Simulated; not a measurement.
**Notes on SrGaGeH**

```xyz
4
Lattice="4.3624 0.0000 0.0000 -2.1812 3.7780 0.0000 0.0000 0.0000 5.0517" Properties=species:S:1:pos:R:3 pbc="T T T"
Sr    0.0000    0.0000    0.0000
Ge   -0.0002    2.5188    2.2839
H     2.1814    1.2592    4.7314
Ga    2.1814    1.2592    3.0341
```

Level: r2SCAN, no spin polarisation; 500 eV; 9×9×7 Γ-centred mesh; fermi-dirac occupations (width 0.117 eV); the program, fixed geometry.

(1) Which atom feels the largest force, and which way?

(2) Which orbitals make up the band edges?

(3) What is the formation energy?

(4) How is the charge shared?

(5) Is the cell too large or too small?

(6) What is the band gap?

(7) What do density and ELF say about some of the short contacts?

Origin: a known structure type with other elements, at an estimated volume, so it need not be a known compound. Caveats: the mesh misses a band edge that the path finds.

Answers

(1) The largest is on Ga4: 0.84 eV/Å, components (0.00, 0.00, -0.84). It makes 180° with the line to a nearest neighbour, H3 at 1.70 Å, pointing away from it.

(2) Within 0.7 eV of the edges, the states project mainly on Ge p (58 %) and Ga p (29 %) below the gap and on Ga p (26 %), Ga s (18 %) and Ge p (15 %) above it.

(3) -0.55 eV an atom against the elements' usual phases (free molecules for gases, crystals otherwise, with no correction for O₂ or N₂), so it is bound against them; other compounds may still compete. Relaxing would lower it.

(4) Bader charges in e: Sr +1.45, Ga +0.15, Ge -1.01, H -0.59. In the mean Sr gives up most and Ge takes most.

(5) The pressure is -3.8 GPa (compression positive), so with the atoms held at these fractions the cell would first shrink; the forces are large, so a full relaxation may end otherwise. The principal stresses -4.7, -4.7, -1.9 GPa differ, so its shape would change too.

(6) The gap is 0.42 eV, direct at the points sampled. A semilocal functional usually gives too small a gap.

(7) H–Ga at 1.70 Å: least valence density 0.59 e/Å³ and ELF 0.45 there. Sr–H at 2.54 Å: least valence density 0.13 e/Å³ and ELF 0.08 there, a closed-shell (ionic or weak) contact. Ge–Ga at 2.63 Å: least valence density 0.35 e/Å³ and ELF 0.66 there. Both are smooth PAW fields, read partly inside the augmentation spheres.

Cost: the run behind this (4 atoms in its input) took 74 s on one thread (processor not recorded). The program was a development build.
